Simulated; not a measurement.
**Ta-181 nuclear quadrupole resonance in TaNO**

Cell: a COD entry, its atoms then relaxed with PBE in this cell.

Space group P2_1/c (No. 14); a = 4.9900, b = 5.0500, c = 5.2000 Å, β = 99.80°.

| site | Wyckoff | site symmetry | x | y | z |
| --- | --- | --- | --- | --- | --- |
| Ta | 4e | 1 | 0.2938 | 0.0456 | 0.2159 |
| N | 4e | 1 | 0.4428 | 0.7559 | 0.4798 |
| O | 4e | 1 | 0.0621 | 0.3258 | 0.3467 |

One atom of each set is listed.

All values are calculated (DFT, r2SCAN, plane waves and PAW, scalar-relativistic, 500 eV cutoff, Γ-centred 6×6×6 k-points, Fermi–Dirac smearing 0.02 eV), not measured.

Ta-181: I = 7/2, Q = 3170 mb (year-2017 value). Static lattice, zero field.

Task: At which frequencies do the Ta-181 NQR lines lie?

Result: For I = 7/2 and η = 0 the lines are |C_Q|/14 times 1, 2 and 3; η shifts the lowest up most. At large η the states mix, and weaker lines appear at sums of the main ones; lines under 5 % of the strongest are left out.

| site | atoms | V_zz (10²¹ V/m²) | C_Q (MHz) | η | line frequencies (MHz) |
| --- | --- | --- | --- | --- | --- |
| Ta | 4 | -13.12 | -1005 | 0.81 | 131.0, 164.0, 200.5, 295.0 |

Without spin–orbit coupling the gradients at and beside Ta can be off by some per cent, at some sites by more. With these PAW files V_zz is typically within 2 to 3 % of all-electron values, but misses above 10 % occur on Ta.

Cost: the run behind this (12 atoms in its input) took 28 s on 4 threads of Arm Neoverse V1, with a peak memory of 1.1 GiB. Launch command: `dft run input.yaml --threads 4 --pin off --max-ram 8192MiB --backend cpu --events-out ev --progress --plain --runs-dir out`. The host was shared, and the program was a development build.
